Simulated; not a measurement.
YSc3O6 (R3) at 3 levels of theory

One geometry, relaxed with PBE; plane waves with PAW potentials, scalar-relativistic. No spin polarisation. Gaps are the least over mesh and band path; pressure is positive in compression.

```xyz
10
Lattice="2.7364 1.5799 4.8251 -2.7364 1.5799 4.8251 0.0000 -3.1598 4.8251" Properties=species:S:1:pos:R:3 pbc="T T T"
Y     0.0000    0.0000    9.2089
Sc    0.0000    0.0000    5.1672
Sc    0.0000    0.0000    2.1004
Sc    0.0000    0.0000   12.3493
O     1.1587    1.7230    8.4448
O     1.8691   -0.1480    6.0722
O    -0.8064    1.6927    6.0722
O     0.9129   -1.8650    8.4448
O    -2.0715    0.1419    8.4448
O    -1.0627   -1.5447    6.0722
```

```csv
level,cutoff (eV),k mesh,gap (eV),pressure (GPa)
PBE,420,6×6×6,4.31,0.0
r2SCAN,500,6×6×6,4.84,-3.0
PBEsol,420,6×6×6,4.26,-5.5
```

The cell was found from a structure generator's guess, not taken from experiment.

Cost: 4 of the runs behind this (inputs of 10 atoms) took 7.4 to 49 s of wall time each, on 4 threads of Intel Xeon 6975P-C (Granite Rapids). The hosts were shared, so the times are rough. The program was a development build.
